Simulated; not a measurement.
Si started on an In site next to H started in the widest void in zincblende InAs, 65 atoms, charge +1

Computed with an electronic-structure code, DFT, PBEsol, PAW, plane waves.

Command:

```sh
dft run in.yaml --threads 8 --pin off --max-ram 118750MiB --runs-dir r --events-out ev --progress --plain --backend cuda --devices 0, --max-vram 170GiB
```

The input less its lattice and atoms (starting moments on atoms near the defect: 1 μB in all):

```yaml
crystal:
  symmetry: { detect: false }
kpoints:
  mp_grid: { grid: [1, 1, 1], shift: [0.25, 0.25, 0.25] }
hamiltonian:
  xc: pbesol
total_charge: 1
magnetization:
  spin_polarized: true
scf:
  occupations: { method: fermi_dirac, width: 0.01 }
relax:
  f_tol: 0.03
  max_steps: 80
  escape_saddle: false
  adjacent_minimum: "off"
output:
  forces: true
  eigenvalues: true
  populations: true
  charged_corrections: { epsilon: 15.1 }
```

Start:

```
In Si As H
1.0
    12.17468    0.00000    0.00000
     0.00000   12.17468    0.00000
     0.00000    0.00000   12.17468
In Si As H
31 1 32 1
Direct
  0.99606 0.00062 0.99778
  0.99755 0.99835 0.50223
  0.00129 0.50169 0.00045
  0.00047 0.49889 0.49548
  0.50182 0.99811 0.00063
  0.50037 0.00217 0.50054
  0.50067 0.49938 0.99744
  0.25019 0.24831 0.99864
  0.25050 0.25145 0.49879
  0.24932 0.75403 0.99827
  0.24986 0.74770 0.50274
  0.75344 0.24890 0.00088
  0.74983 0.25329 0.49948
  0.74948 0.75090 0.99899
  0.75210 0.75104 0.50301
  0.24894 0.00099 0.24738
  0.24972 0.00093 0.74980
  0.24976 0.49982 0.25096
  0.25056 0.49933 0.75147
  0.75206 0.99632 0.25011
  0.74995 0.00397 0.74832
  0.75046 0.49790 0.24935
  0.75117 0.49920 0.74866
  0.99941 0.25023 0.25265
  0.99747 0.24746 0.75091
  0.99608 0.74567 0.25289
  0.00037 0.74981 0.74949
  0.50097 0.24805 0.25067
  0.49824 0.25201 0.74990
  0.50176 0.75194 0.25119
  0.50009 0.75055 0.74828
  0.50140 0.50077 0.49923
  0.12679 0.12742 0.12651
  0.12238 0.12620 0.62738
  0.12456 0.62466 0.12135
  0.12535 0.62513 0.62802
  0.62519 0.12313 0.12360
  0.62641 0.12365 0.62587
  0.62488 0.62448 0.12485
  0.62221 0.62536 0.62682
  0.37376 0.37532 0.12485
  0.37699 0.37200 0.62564
  0.37515 0.87223 0.12316
  0.37435 0.87603 0.62122
  0.87484 0.37781 0.12331
  0.87591 0.37599 0.62472
  0.87324 0.87361 0.12561
  0.87511 0.87371 0.62475
  0.37496 0.12369 0.37541
  0.37183 0.12656 0.87423
  0.37448 0.62137 0.37350
  0.37545 0.62214 0.87458
  0.87721 0.12616 0.37436
  0.87391 0.12369 0.87574
  0.87390 0.62164 0.37384
  0.87443 0.62321 0.87774
  0.12233 0.37717 0.37509
  0.12482 0.37602 0.87582
  0.12686 0.87551 0.37544
  0.12466 0.87635 0.87337
  0.62673 0.37757 0.37365
  0.62277 0.37434 0.87433
  0.62465 0.87598 0.37453
  0.62733 0.87547 0.87600
  0.50196 0.49796 0.74985
```

Steps:

```
 step  energy less the first (eV)  largest force component (eV/Å)
start                       0.000                           1.233
    1                      -0.956                           0.270
    2                      -1.049                           0.078
    3                      -1.066                           0.104
    4                      -1.128                           0.277
    5                      -1.285                           0.562
    6                      -1.482                           0.251
    7                      -1.528                           0.521
    8                      -1.563                           0.048
    9                      -1.564                           0.011
```

A structure on the way, about -1.05 eV from the start:

```
In Si As H
1.0
    12.17468    0.00000    0.00000
     0.00000   12.17468    0.00000
     0.00000    0.00000   12.17468
In Si As H
31 1 32 1
Cartesian
  0.0028 12.1725 0.0032
  0.0034 12.1744 6.0838
  0.0060 6.0799 0.0108
  0.0013 6.0950 6.0859
  6.0801 0.0061 0.0029
  6.0890 12.1741 6.0777
  6.0874 6.0925 0.0028
  3.0354 3.0372 12.1660
  3.0775 3.0837 6.0538
  3.0486 9.1250 12.1706
  3.0821 9.0937 6.1145
  9.1187 3.0469 12.1707
  9.0947 3.0783 6.1153
  9.1391 9.1400 12.1660
  9.0785 9.0791 6.0648
  3.0453 12.1515 3.0357
  3.0407 0.0098 9.1255
  3.0813 6.0574 3.0732
  3.0628 6.1182 9.0874
  9.1316 0.0132 3.0432
  9.1413 12.1563 9.1302
  9.0944 6.1219 3.0767
  9.1123 6.0562 9.0951
  12.1528 3.0430 3.0393
  0.0053 3.0392 9.1369
  0.0107 9.1280 3.0488
  12.1555 9.1387 9.1406
  6.0521 3.0719 3.0771
  6.1190 3.0555 9.0927
  6.1199 9.0981 3.0844
  6.0528 9.1114 9.1015
  6.0805 6.0771 6.0784
  1.5164 1.5143 1.5276
  1.5537 1.5564 7.5896
  1.5574 7.5958 1.5530
  1.4975 7.6222 7.6057
  7.5946 1.5554 1.5506
  7.6167 1.4977 7.6038
  7.6124 7.6180 1.5073
  7.4488 7.4506 7.5038
  4.5631 4.5591 1.5036
  4.7011 4.6967 7.5021
  4.5863 10.6151 1.5447
  4.5642 10.6658 7.6039
  10.6100 4.5806 1.5469
  10.6690 4.5597 7.6020
  10.6559 10.6544 1.5292
  10.6233 10.6186 7.5803
  4.5569 1.5056 4.5604
  4.5742 1.5449 10.6262
  4.6968 7.4809 4.6884
  4.5725 7.5935 10.6426
  10.6214 1.5486 4.5827
  10.6491 1.5186 10.6556
  10.6589 7.6127 4.5681
  10.6317 7.5895 10.6347
  1.5068 4.5669 4.5570
  1.5481 4.5767 10.6211
  1.5492 10.6199 4.5814
  1.5266 10.6522 10.6523
  7.4796 4.6902 4.6840
  7.5903 4.5820 10.6398
  7.6165 10.6608 4.5672
  7.5925 10.6315 10.6312
  6.1432 6.0856 9.1181
```

End:

```xyz
65
Lattice="12.1747 0.0000 0.0000 0.0000 12.1747 0.0000 0.0000 0.0000 12.1747" Properties=species:S:1:pos:R:3 pbc="T T T"
In    0.0019    0.0011   12.1733
In   12.1672   12.1664    6.0858
In    0.0140    6.0735    0.0245
In    0.0320    6.0887    6.0618
In    6.0743    0.0133    0.0248
In    6.0897    0.0312    6.0620
In    6.1015    6.1010   12.1475
In    3.0317    3.0305   12.1672
In    3.0297    3.0288    6.0450
In    3.0274    9.1149    0.0166
In    3.0772    9.0817    6.1194
In    9.1153    3.0267    0.0164
In    9.0822    3.0760    6.1194
In    9.1339    9.1334    0.0027
In    9.0905    9.0894    6.0887
In    3.0326   12.1470    3.0339
In    3.0429    0.0187    9.1429
In    3.0798    6.0463    3.0540
In    3.0786    6.1040    9.0946
In    9.1407   12.1730    3.0513
In    9.1541    0.0125    9.1354
In    9.1090    6.1188    3.0670
In    9.2361    6.0049    9.1625
In   12.1479    3.0318    3.0338
In    0.0201    3.0413    9.1427
In   12.1740    9.1395    3.0516
In    0.0139    9.1534    9.1348
In    6.0475    3.0788    3.0543
In    6.1052    3.0782    9.0947
In    6.1201    9.1084    3.0670
In    6.0058    9.2332    9.1626
Si    6.0097    6.0093    6.0335
As    1.5156    1.5146    1.5277
As    1.5292    1.5275    7.6108
As    1.5411    7.5996    1.5690
As    1.5132    7.6047    7.6147
As    7.6006    1.5401    1.5691
As    7.6056    1.5122    7.6152
As    7.6084    7.6075    1.5097
As    7.2318    7.2307    7.7602
As    4.5723    4.5710    1.4779
As    4.6216    4.6207    7.4649
As    4.5677   10.6150    1.5408
As    4.5503   10.7012    7.5749
As   10.6158    4.5669    1.5407
As   10.7027    4.5484    7.5745
As   10.6565   10.6552    1.5236
As   10.6285   10.6276    7.6101
As    4.5511    1.5141    4.5388
As    4.5793    1.5470   10.6364
As    4.6826    7.4858    4.6610
As    4.5569    7.6239   10.6544
As   10.6196    1.5455    4.5867
As   10.6595    1.5348   10.6642
As   10.6584    7.6059    4.5802
As   10.6736    7.6228   10.6581
As    1.5150    4.5502    4.5388
As    1.5477    4.5780   10.6365
As    1.5464   10.6187    4.5868
As    1.5356   10.6588   10.6642
As    7.4864    4.6817    4.6614
As    7.6250    4.5569   10.6540
As    7.6072   10.6578    4.5802
As    7.6228   10.6723   10.6581
H     6.3475    6.3439    8.7301
```

The run converged.

Time: 17 s of wall time on one NVIDIA GB200 with 8 processor threads, on a host shared with other runs; peak host memory 2.5 GiB.

Task: How much energy did the relaxation gain, and which atom moved most?

Result: 1.56 eV in 9 steps, from a start with small random displacements (neighbours that lie too close to an added atom are first pushed off); atom 65 (H) moved 0.54 Å, the median atom 0.05 Å (drift of the whole cell removed).

The moment started at 1 μB and ended at 1.0 μB; no other spin state is shown. The one k point has no symmetry partners, which can distort the end along one axis.
